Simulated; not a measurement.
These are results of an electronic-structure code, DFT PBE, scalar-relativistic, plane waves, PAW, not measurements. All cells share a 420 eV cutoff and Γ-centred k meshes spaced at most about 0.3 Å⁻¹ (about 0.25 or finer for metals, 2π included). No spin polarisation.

Temperature and zero-point effects are left out.

Two relaxed structures of Te3O:

A.

Space group Pm (No. 6). a = 4.507 Å, b = 3.242 Å, c = 7.781 Å, α = 90.00°, β = 99.48°, γ = 90.00°
| atom | site | symmetry | x | y | z |
| --- | --- | --- | --- | --- | --- |
| Te | 1b | m | 0.0284 | 0.5000 | 0.0380 |
| Te | 1b | m | 0.2610 | 0.5000 | 0.6802 |
| Te | 1b | m | 0.7754 | 0.5000 | 0.3815 |
| O | 1b | m | 0.4602 | 0.5000 | 0.1152 |

B.

Space group R-3:H (No. 148). a = 7.447 Å, b = 7.447 Å, c = 15.095 Å, α = 90.00°, β = 90.00°, γ = 120.00°
```
atom  site  symmetry       x       y       z
  Te   18f         1  0.3665  0.9722  0.3865
   O    6c        3.  0.3333  0.6667  0.4207
```

Question: Which form is favoured at zero pressure, and by what margin per atom?

Answer: A is lower, by 50 meV/atom. A has space group Pm (No. 6), 28.0 Å³/atom and no gap on its mesh; B has space group R-3 (No. 148), 30.2 Å³/atom and a gap of 0.06 eV. Counting Te atoms around O (those within 1.25 times the shortest such distance or 1.15 times the sum of covalent radii; a plus sign parts nearer from farther groups), A has O 1+1 and B has O 3. A holds Te–Te units of three or more atoms (shortest 2.92 Å); B holds Te–Te nets (shortest 2.97 Å). In A, Te on its first site has 1 O at 1.94 Å, 1 O at 2.73 Å and 4 Te at 3.07–3.24 Å; Te on its second site has 1 Te at 2.92 Å, 3 Te at 3.13–3.24 Å, 1 O at 3.36 Å and 1 Te at 3.54 Å; around O lie 1 Te at 1.94 Å, 1 Te at 2.31 Å, 1 Te at 2.73 Å, 2 O at 3.24 Å and 1 Te at 3.36 Å; 1 more site not described. In B, Te is surrounded by 1 O at 2.22 Å and 3 Te at 2.97–3.09 Å; O has 3 Te at 2.22 Å. Both come from invented guesses.

Weakly bound directions are ill-defined at this level, which has no dispersion term (R-3), and this can change margins and order among such cells. These runs have no spin–orbit coupling, which can matter for Te. Cells relaxed within their symmetry can be saddle points.
